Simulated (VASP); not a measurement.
# Li2TaO3 (P1) in VASP: relaxation of cell and atoms with PBE

Aim: the relaxation of cell and atoms of Li2TaO3 with PBE.

Everything below comes from runs of VASP 6.6.1. Logs are shortened: lines on timing, memory, paths and dates and some standing lists are left out, and cuts for length are marked.

## (1) The crystal as given

The typed cell holds 12 atoms: a = 5.171 Å, b = 5.151 Å, c = 5.162 Å, α = 101.13°, β = 102.86°, γ = 116.85°.

The cell was built by a generator and needn't be a form met in nature.

## (2) Relaxation of cell and atoms, PBE

Input file INCAR:

```
ALGO     = Fast           # electronic algorithm
EDIFF    = 1E-5           # SCF threshold, eV
EDIFFG   = -0.03          # ionic threshold
ENCUT    = 520            # plane-wave cutoff, eV
GGA      = PE             # functional
IBRION   = 2              # ionic algorithm
ISIF     = 3              # what is computed and relaxed
ISMEAR   = 0              # smearing method
ISYM     = 0            
KPAR     = 4            
LASPH    = T              # aspherical terms in the spheres
LCHARG   = F              # write CHGCAR
LREAL    = Auto         
LWAVE    = F              # write WAVECAR
NELM     = 80             # most SCF steps
NSW      = 110            # ionic steps
PREC     = Normal         # precision mode
SIGMA    = 0.15           # smearing width, eV
```

Input file KPOINTS:

```
k-points
0
Gamma
  5 5 5
```

Input file POSCAR:

```
Li2TaO3
1.0
    2.7114759400     -4.4021750900     -0.0757028400
    2.6927040000      4.3907597200      0.0009053600
   -1.9831048000      0.0456997900      4.7659853000
Li Ta O
4 2 6
Direct
    0.5435755700      0.4386847300      0.2394340300
    0.4474096400      0.5527256700      0.7435812600
    0.7418814500      0.3029756900      0.7780294800
    0.2760087600      0.7186431300      0.2214925900
    0.0679987400      0.9147847700      0.7309094600
    0.9502501600      0.0900239800      0.2422832300
    0.1513613900      0.3204588900      0.9955549700
    0.6618301800      0.8277523000      0.4588037000
    0.8645796800      0.6987484800      0.0088238600
    0.3478432800      0.1493664400      0.5003505900
    0.4967129000      0.9796925200      0.0305763600
    0.0153518600      0.4927923400      0.5133907300
```

Potentials or basis: VASP PAW PBE potentials, release 64 (Li_sv, Ta_pv, O).

Started as:

```sh
$ cat potpaw_PBE.64/Li_sv/POTCAR potpaw_PBE.64/Ta_pv/POTCAR potpaw_PBE.64/O/POTCAR > POTCAR
$ mpirun -np 4 vasp_std > vasp.out
```

OUTCAR:

```text
EDIFF = 1E-5
   EDIFFG = -0.03
   ENCUT = 520
   GGA = PE
   IBRION = 2
   ISIF = 3
   ISMEAR = 0
   ISYM = 0
   LASPH = T
   LREAL = Auto
   NELM = 80
   NSW = 110
   PREC = Normal

 ion  position               nearest neighbor table
   1  0.544  0.439  0.239-   8 1.84   7 1.88  10 2.25  11 2.28   4 2.41   6 2.77   5 2.89   5 2.94
                             6 3.05
   2  0.447  0.553  0.744-  10 1.97   9 1.98  12 2.13  11 2.27   3 2.40   6 2.85   5 2.92   5 2.95
                             6 2.97
   3  0.742  0.303  0.778-   9 1.88  10 1.91   7 2.12  12 2.22   2 2.40   5 2.92   6 3.01   5 3.06

   4  0.276  0.719  0.221-   8 1.85   7 1.88  11 1.93   9 2.11  10 2.22   1 2.41   6 2.94   5 3.06
                             6 3.07   6 3.09
   5  0.068  0.915  0.731-   8 2.04   7 2.06  12 2.11   9 2.15  10 2.17  11 2.24   6 2.87   1 2.89
                             6 2.91   3 2.92   2 2.92   1 2.94   2 2.95   3 3.06   4 3.06
   6  0.950  0.090  0.242-   9 1.93  10 2.04   7 2.04  12 2.10  11 2.11   8 2.19   1 2.77   2 2.85
                             5 2.87   5 2.91   4 2.94   2 2.97   3 3.01   1 3.05   4 3.07   4 3.09
   7  0.151  0.320  0.996-   1 1.88   4 1.88   6 2.04   5 2.06   3 2.12
   8  0.662  0.828  0.459-   1 1.84   4 1.85   5 2.04   6 2.19
   9  0.865  0.699  0.009-   3 1.88   6 1.93   2 1.98   4 2.11   5 2.15
  10  0.348  0.149  0.500-   3 1.91   2 1.97   6 2.04   5 2.17   4 2.22   1 2.25
  11  0.497  0.980  0.031-   4 1.93   6 2.11   5 2.24   2 2.27   1 2.28
  12  0.015  0.493  0.513-   6 2.10   5 2.11   2 2.13   3 2.22

IMPORTANT INFORMATION: All symmetrisations will be switched off!
NOSYMM: (Re-)initialisation of all symmetry stuff for point group C_1.

----------------------------------------------------------------------------------------

                                     Primitive cell

  volume of cell :     112.5753

  direct lattice vectors                    reciprocal lattice vectors
     2.711475940 -4.402175090 -0.075702840     0.185886777 -0.114014229  0.078439895
     2.692704000  4.390759720  0.000905360     0.186339694  0.113459442  0.076447166
    -1.983104800  0.045699790  4.765985300     0.002917225 -0.001832553  0.211051618

  length of vectors
     5.170781200  5.150672439  5.162306558     0.231745454  0.231170274  0.211079734

  position of ions in fractional coordinates (direct lattice)
     0.543575570  0.438684730  0.239434030
     0.447409640  0.552725670  0.743581260
     0.741881450  0.302975690  0.778029480
     0.276008760  0.718643130  0.221492590
     0.067998740  0.914784770  0.730909460
     0.950250160  0.090023980  0.242283230
     0.151361390  0.320458890  0.995554970
     0.661830180  0.827752300  0.458803700
     0.864579680  0.698748480  0.008823860
     0.347843280  0.149366440  0.500350590
     0.496712900  0.979692520  0.030576360
     0.015351860  0.492792340  0.513390730

  ion indices of the primitive-cell ions
   primitive index   ion index
                 1           1
                 2           2
                 3           3
                 4           4
                 5           5
                 6           6
                 7           7
                 8           8
                 9           9
                10          10
                11          11
                12          12

----------------------------------------------------------------------------------------

 KPOINTS: k-points

Automatic generation of k-mesh.
 Grid dimensions read from file:
 generate k-points for:    5    5    5

 Generating k-lattice:

  Cartesian coordinates                     Fractional coordinates (reciprocal lattice)
     0.037177355 -0.022802846  0.015687979     0.200000000 -0.000000000 -0.000000000
     0.037267939  0.022691888  0.015289433     0.000000000  0.200000000  0.000000000
     0.000583445 -0.000366511  0.042210324    -0.000000000 -0.000000000  0.200000000

  Length of vectors
     0.046349091  0.046234055  0.042215947

  Shift w.r.t. Gamma in fractional coordinates (k-lattice)
     0.000000000  0.000000000  0.000000000

 Subroutine IBZKPT returns following result:
 ===========================================

 Found     63 irreducible k-points:

 Following reciprocal coordinates:
            Coordinates               Weight
  0.000000  0.000000  0.000000      1.000000
  0.200000 -0.000000  0.000000      2.000000
  0.400000 -0.000000  0.000000      2.000000
  0.000000  0.200000  0.000000      2.000000
  0.200000  0.200000 -0.000000      2.000000
  0.400000  0.200000  0.000000      2.000000
[... 16 lines left out ...]
 -0.200000  0.200000  0.200000      2.000000
  0.000000  0.400000  0.200000      2.000000
 [... further k-points ...]
   k-points           NKPTS =     63   k-points in BZ     NKDIM =     63   number of bands    NBANDS=     42
   number of dos      NEDOS =    301   number of ions     NIONS =     12
   total plane-waves  NPLWV =  27000
   dimension x,y,z NGX =    30 NGY =   30 NGZ =   30
   dimension x,y,z NGXF=    60 NGYF=   60 NGZF=   60
   ions per type =               4   2   6
   NGX,Y,Z   is equivalent  to a cutoff of   9.65,  9.68,  9.66 a.u.
   NGXF,Y,Z  is equivalent  to a cutoff of  19.29, 19.37, 19.32 a.u.
 SYSTEM =  unknown system
   PREC   = normal    normal or accurate (medium, high low for compatibility)
   ISTART =      0    job   : 0-new  1-cont  2-samecut
   ICHARG =      2    charge: 1-file 2-atom 10-const
   ISPIN  =      1    spin polarized calculation?
   LNONCOLLINEAR =      F non collinear calculations
   LSORBIT =      F    spin-orbit coupling
   LASPH  =      T    aspherical Exc in radial PAW
   ENCUT  =  520.0 eV  38.22 Ry    6.18 a.u.   9.61  9.58  9.60*2*pi/ulx,y,z
   NELM   =     80;   NELMIN=  2; NELMDL= -5     # of ELM steps
   EDIFF  = 0.1E-04   stopping-criterion for ELM
   LREAL  =      T    real-space projection
   EDIFFG = -.3E-01   stopping-criterion for IOM
   NSW    =    110    number of steps for IOM
   IBRION =      2    ionic relax: 0-MD 1-quasi-New 2-CG
   NFREE  =      1    steps in history (QN), initial steepest desc. (CG)
   ISIF   =      3    stress and relaxation
   ISYM   =      0    0-nonsym 1-usesym 2-fastsym
   POTIM  = 0.5000    time-step for ionic-motion
   TEBEG  =    0.0;   TEEND  =   0.0 temperature during run
   PSTRESS=    0.0 pullay stress
   NELECT =      70.0000    total number of electrons
   NUPDOWN=      -1.0000    fix difference up-down
   EMIN   =  10.00;   EMAX   =-10.00  energy-range for DOS
   EFERMI =   0.00;   METHOD = LEGACY
   ISMEAR =     0;   SIGMA  =   0.15  broadening in eV -4-tet -1-fermi 0-gaus
   EFERMI_NEDOS =   21; number of points for ismear=-14 and -15
   IALGO  =     68    algorithm
   IMIX   =      4    mixing-type and parameters
     AMIX     =   0.40;   BMIX     =  1.00
     AMIX_MAG =   1.60;   BMIX_MAG =  1.00
  volume/ion in A,a.u.               =       9.38        63.31
  Fermi-wavevector in a.u.,A,eV,Ry     =   1.397311  2.640535 26.565088  1.952479
  Thomas-Fermi vector in A             =   2.520580
   LORBIT       =      0    0 simple, 1 ext, 2 COOP (PROOUT), +10 PAW based schemes
   GGA     = PE    functional components
   LHFCALC =     F    Hartree Fock is set to
   AEXX    =    0.0000 exact exchange contribution
   IVDW    =     0    specifies the selected vdW correction
   LEPSILON=     F    determine dielectric tensor
   LRPA    =     F    only Hartree local field effects (RPA)
 conjugate gradient relaxation of ions
 non-spin polarized calculation
 RMM-DIIS sequential band-by-band and
 Gauss-broadening in eV      SIGMA  =   0.15
  energy-cutoff  :      520.00
  volume of cell :      112.58
 maximum number of plane-waves:      3050
   NGX = 19   NGY = 19   NGZ = 19

--------------------------------------- Ionic step        1  -------------------------------------------

 number of electron      70.0000018 magnetization

 Free energy of the ion-electron system (eV)
  ---------------------------------------------------
  ext. energy  EPLUGINS =         0.00000000
  ---------------------------------------------------
  free energy    TOTEN  =       -87.64776063 eV

  energy without entropy =      -87.60373614  energy(sigma->0) =      -87.62574839

------------------------ aborting loop because EDIFF is reached ----------------------------------------

  FORCE on cell =-STRESS in cart. coord.  units (eV):
  Direction    XX          YY          ZZ          XY          YZ          ZX
  --------------------------------------------------------------------------------------
  -------------------------------------------------------------------------------------
  Total        2.7246606     -1.3773831      3.3907427      1.6880966      0.8399769      0.9729620
  in kB       38.7775153    -19.6029903     48.2572317     24.0250806     11.9545959     13.8472477
  external PRESSURE =      22.4772522 kB  Pullay stress =       0.0000000 kB
[... 119 lines left out ...]
  FREE ENERGIE OF THE ION-ELECTRON SYSTEM (eV)
  ---------------------------------------------------
  free  energy   TOTEN  =       -88.6902731478 eV

  energy  without entropy=      -88.6383719880  energy(sigma->0) =      -88.66432257

[... ionic steps 4 to 34 ...]

--------------------------------------- Ionic step       35  -------------------------------------------

 number of electron      70.0000006 magnetization

------------------------ aborting loop because EDIFF is reached ----------------------------------------

  FORCE on cell =-STRESS in cart. coord.  units (eV):
  Direction    XX          YY          ZZ          XY          YZ          ZX
  --------------------------------------------------------------------------------------
  -------------------------------------------------------------------------------------
  Total       -0.0399046      0.1027023     -0.0514418      0.0179597     -0.0165375      0.0779086
  in kB       -0.5542701      1.4265216     -0.7145205      0.2494585     -0.2297038      1.0821397
  external PRESSURE =       0.0525770 kB  Pullay stress =       0.0000000 kB
[... 77 lines left out ...]
  energy  without entropy=      -89.4464435623  energy(sigma->0) =      -89.45540952

--------------------------------------- Ionic step       37  -------------------------------------------

 number of electron      70.0000010 magnetization

 Free energy of the ion-electron system (eV)
  ---------------------------------------------------
  ext. energy  EPLUGINS =         0.00000000
  ---------------------------------------------------
  free energy    TOTEN  =       -89.46454984 eV

  energy without entropy =      -89.44678710  energy(sigma->0) =      -89.45566847

 E-fermi :   5.7292     XC(G=0): -11.0166

 val. band max:        5.6995837341   @ k =  -0.4000   0.2000  -0.0000
 cond. band min:       5.7356268406   @ k =   0.4000   0.4000   0.2000
 fundamental gap:      0.0360431065
 Fermi energy:         5.7292207010

 k-point     1 :       0.0000    0.0000    0.0000
  band No.  band energies     occupation
      1     -40.4782      2.00000
      2     -40.4542      2.00000
      3     -40.4009      2.00000
      4     -40.3907      2.00000
      5     -30.8287      2.00000
      6     -30.7788      2.00000
[... 1069 lines left out ...]
     41       9.6175      0.00000
     42       9.9666      0.00000

 [... further k-points ...]

------------------------ aborting loop because EDIFF is reached ----------------------------------------

  FORCE on cell =-STRESS in cart. coord.  units (eV):
  Direction    XX          YY          ZZ          XY          YZ          ZX
  --------------------------------------------------------------------------------------
  -------------------------------------------------------------------------------------
  Total       -0.0106888      0.0719486      0.0232066     -0.0166812     -0.0434186      0.0020192
  in kB       -0.1485054      0.9996190      0.3224219     -0.2317613     -0.6032378      0.0280540
  external PRESSURE =       0.3911785 kB  Pullay stress =       0.0000000 kB
[... 27 lines left out ...]
  FREE ENERGIE OF THE ION-ELECTRON SYSTEM (eV)
  ---------------------------------------------------
  free  energy   TOTEN  =       -89.4645498368 eV

  energy  without entropy=      -89.4467871017  energy(sigma->0) =      -89.45566847

 reached required accuracy - stopping structural energy minimisation
```

It took 13 min on 4 MPI ranks of Intel Xeon 6975P-C (Granite Rapids), shared host; peak memory 0.3 GiB.

These settings aren't checked as converged: the numbers below hold their error.

Results:

```yaml
Free_energy: -89.4645 eV
Relaxed_volume: 9.61 Å³/atom
Relaxed_cell: a = 5.299 Å, b = 5.063 Å, c = 5.213 Å, α = 102.02°, β = 103.43°, γ = 115.24°
Space_group_after_relaxing_to_0.05_Å: P-1 (No. 2)
Energy_gained_by_relaxing: 151.4 meV/atom
Ionic_steps: 37
Largest_force_after_relaxing: 0.025 eV/Å
Band_gap_on_the_k_mesh: 0.04 eV, indirect (least direct gap 0.10 eV)
```

Caveat: the cutoff is under 1.25 times the usual one of these potentials, so pressure, stress and relaxed cells hold a basis-set (Pulay) error; spin-orbit coupling is left out, which moves the levels of the heavy elements; an odd mesh through Γ misses points on the zone boundary, where band edges often lie.
